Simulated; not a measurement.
**Pressure against volume in TaMo₂C₃**

It was reached by relaxing an invented guess, and it needn't be the stable form of this composition.

All numbers below come from an electronic-structure code, DFT PBE, scalar-relativistic, plane waves, PAW. Cutoff 420 eV, Γ-centred 12×12×2 mesh (12-atom cell), Gaussian smearing of 0.10 eV, no spin polarisation.

```xyz
12
Lattice="3.0401 0.0000 0.0000 -1.5200 2.6328 0.0000 0.0000 0.0000 15.9710" Properties=species:S:1:pos:R:3 pbc="T T T"
Ta    0.0000    0.0000    0.0000
Ta    0.0000    0.0000    7.9855
Mo    0.0000    1.7552   10.5843
Mo    0.0000    1.7552   13.3723
Mo    1.5200    0.8776    2.5988
Mo    1.5200    0.8776    5.3867
C     1.5200    0.8776   14.6426
C     0.0000    1.7552    1.3284
C     1.5200    0.8776   11.9783
C     1.5200    0.8776    9.3139
C     0.0000    1.7552    6.6571
C     0.0000    1.7552    3.9928
```

The cell was set to several volumes, with shape and atoms relaxed at each where symmetry leaves them free. Pressure is positive in compression, and energies count from the lowest row. No row has a gap on its mesh.

```tsv
row	V (Å³/atom)	P (GPa)	ΔE (meV/atom)
1	9.374	56.04	200.1
2	9.694	38.55	106.3
3	10.013	?	?
4	10.333	10.90	10.6
5	10.653	0.04	0.0
6	10.972	-9.23	9.4
7	11.292	-17.14	35.9
8	11.718	-25.88	93.6
```

Problem. Find B = −V·ΔP/ΔV from rows 4 and 6 and from rows 1 and 2, and from the two its slope B′ and its value B0 at zero pressure.

Solution. Rows 4 and 6 give −(10.333 + 10.972)/2 × (-9.23 − (10.90))/(10.972 − 10.333) = 335.6 GPa at a mean pressure of 0.83 GPa. Rows 1 and 2 give −(9.374 + 9.694)/2 × (38.55 − (56.04))/(9.694 − 9.374) = 521.1 GPa at a mean pressure of 47.30 GPa. So B′ = (521.1 − 335.6)/(47.30 − (0.83)) = 3.99 and B0 = 335.6 − 3.99 × (0.83) = 332.3 GPa. A third-order Birch–Murnaghan fit to all the energies gives B0 = 333.6 GPa and B′ = 4.3.

Problem. Estimate the pressure and energy of row 3.

Solution. From row 5, V0 = 10.653 × (1 + (0.04)/332.3) = 10.654 Å³/atom. Murnaghan's form P = (B0/B′)·[(V0/V)^B′ − 1] gives (332.3/3.99) × [(10.654/10.013)^3.99 − 1] = 23.40 GPa; the computed pressure is 23.63 GPa, so the estimate is off by -0.23 GPa. The work of compression from row 4, with the mean of the two pressures, gives ΔE = 10.6 + (23.40 + 10.90)/2 × (10.333 − 10.013)/160.2 × 1000 = 44.9 meV/atom (1 eV/Å³ = 160.2 GPa); the computed value is 44.7 meV/atom.

Spin–orbit coupling, which can matter for Ta, is left out. All volumes keep the k mesh of the relaxed cell. A later test with randomly moved atoms came back to the same energy, though modes that don't fit the test's cell weren't probed.

Wall-clock times with 12 atoms in the input, where recorded: PBE cell relaxation (2 runs), 37 s to 2.3 min each; PBE fixed-volume relaxation (7 runs), 88 s to 2.2 min each. They ran on one thread of Intel Xeon Platinum 8259CL (Skylake/Cascade Lake). Launch command: `dft run input.yaml --threads 1 --pin off --max-ram 2560MiB --backend cpu --events-out ev --progress --plain --runs-dir out`. This isn't a like-for-like benchmark. The hosts were shared, so the times are rough. The program was a development build.
